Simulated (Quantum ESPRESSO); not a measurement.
The system is TaTe.

```xyz
2
Lattice="3.6169 0.0000 0.0000 0.0000 3.6169 0.0000 0.0000 0.0000 3.6169" Properties=species:S:1:pos:R:3 pbc="T T T"
Ta    0.0000    0.0000    0.0000
Te    1.8085    1.8085    1.8085
```

The cell was built by a generator and needn't be a form met in nature.

- Program: Quantum ESPRESSO 7.5
- Task: phonons
- Functional: PBEsol
- Potentials or basis: PseudoDojo 0.4.1 SR PBEsol standard
- Cutoff: 1088 eV
- Density cutoff: 4354 eV
- k mesh: 6 × 6 × 6, shifted
- Occupations: fermi-dirac, width 0.05 eV
- Spin: no spin polarisation
- Target pressure: 15 GPa
- Mixing beta: 0.5
- Most SCF iterations: 120
- SCF threshold: 4e-10 Ry

The cell and the atoms were relaxed first at 15 GPa, to 17.89 Å³/atom (a = 3.295 Å, b = 3.295 Å, c = 3.295 Å, α = 90.00°, β = 90.00°, γ = 90.00°), and the response was taken there.

**Question.** What is the highest optical frequency at the zone centre?

**Answer.** 161 cm⁻¹, a mode of symmetry T1u (IR).

Optical modes at Γ, degenerate ones joined:
| cm⁻¹ | components | symmetry | active in |
| --- | --- | --- | --- |
| 161 | 3 | T1u | IR |

Caveat: the mesh is thin for the phonons of a metal; the volume moved by over 15 % at a fixed basis, so the end points are rough; the cell is more than 3 GPa from zero pressure, which shifts response properties.

The PBEsol phonon run behind this took 7.5 min on one thread of AMD EPYC (Zen 3). The host was shared with other jobs, which can slow a run.
